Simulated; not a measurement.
# Charge transition levels of Pb started on a S site in rocksalt PbS

Supercell of 64 atoms (a = 11.800 Å, b = 11.800 Å, c = 11.800 Å, α = 90.00°, β = 90.00°, γ = 90.00°), the single k point (¼, ¼, ¼) without its symmetry partners, the program with PAW and plane waves, without spin–orbit coupling. Each charge state was relaxed with PBEsol; where several starts ran, each row takes the lowest. The valence top and gap of the host come from its small cell on a dense mesh, with the band extrema sought between the mesh points, lined up by the mean potential. Energies hold the monopole and alignment terms (assumed dielectric constant 170) and put the Fermi level at the host's valence top.

PBEsol (host gap 0.19 eV):

```
charge  energy less that of q = +3 (eV)  moment (μB)  nearest atoms to the placed atom or the middle of the vacant sites (Å)
   +3*                            0.000          1.0                    Pb 3.13, Pb 3.13, Pb 3.14, Pb 3.14, Pb 3.14, Pb 3.14
    +1                           -0.440          1.0                    Pb 2.99, Pb 3.06, Pb 3.07, Pb 3.27, Pb 3.27, Pb 3.34
     0                           -0.316  0 (no spin)                    Pb 3.02, Pb 3.02, Pb 3.03, Pb 3.17, Pb 3.17, Pb 3.20
   −1*                            0.163          1.0                    Pb 3.02, Pb 3.02, Pb 3.02, Pb 3.02, Pb 3.02, Pb 3.03
   −2*                            0.567  0 (no spin)                    Pb 2.98, Pb 2.98, Pb 2.98, Pb 2.99, Pb 2.99, Pb 2.99
```

Where do the PBEsol transition levels lie? A level (q/q′) is [E(q′) − E(q)]/(q − q′).

Among the charges computed, from the valence top: (+3/+1) at -0.22 eV (with a starred state), below the gap, across charges that are missing here (it is a level only if those are never the lowest); (+1/0) at 0.12 eV; (0/−2) at 0.44 eV (with a starred state), above the gap.

* the charge sits partly or wholly in a band of the host, so this cell can't place a level with this state, and a match or miss with it says little.

A level within a few tenths of an eV of an edge may be shallow, or near the edge only because that functional's gap is too small. A cell of this size at one k point can't place a shallow carrier.

Spin–orbit coupling would shift the host's band edges by tenths of an eV or more.

By PBEsol the host's top filled band at this k point lies 0.58 eV below the valence top and its lowest empty band 0.80 eV above the conduction edge. A charge in those bands shifts the levels by as much, and the point-charge term doesn't apply to it.

A level outside the gap means that one of its two charge states isn't stable for a Fermi level in the gap, in this cell.

Among the charges computed, the singly positive state is lowest at the valence top and the neutral one takes over at 0.12 eV. This would make the antisite a donor with a level somewhat above the middle of the gap, but in so narrow a gap that assignment is tentative.

Donor behaviour is chemically reasonable. Lead brings two fewer valence p electrons than the sulfur it replaces, but its 6p states lie much higher than S 3p, so electrons held there are easily given up. In an ionic picture the neutral centre has four electrons in the 6p shell and the positive one three. Such a partly filled shell can gain energy by distorting, which probably explains the uneven Pb–Pb distances, from 2.99 to 3.34 Å in the positive state and from 3.02 to 3.20 Å in the neutral one. Mixing of 6p with the neighbours' orbitals may contribute.

The results don't exclude a lower-lying triplet for the neutral centre, which would move the donor level towards the valence band.

Timing: 10 timed runs behind this needed 1.3 to 21 s of wall time each (median 6.5 s), on 2 to 8 threads of AMD EPYC 7R13 or Arm Neoverse V2 (where recorded), plus one NVIDIA GB200 or GB300 or H100 GPU for 8 of the runs. Of these: PBEsol single point (5 runs), 1.3 to 21 s each on 2 to 8 threads, plus one NVIDIA GB300 or H100 GPU for 3 of the runs; PBEsol relaxation (4 runs, 64 atoms), 4.5 to 11 s each on one NVIDIA GB200 GPU, with 8 threads. Launch command of the longest: `dft run in.yaml --threads 2 --pin off --max-ram 20900MiB --runs-dir r --events-out ev --progress --plain --backend cuda --devices 0, --max-vram 18GiB`. This isn't a like-for-like benchmark. Some machines were shared, so the times are rough. The program was a development build.
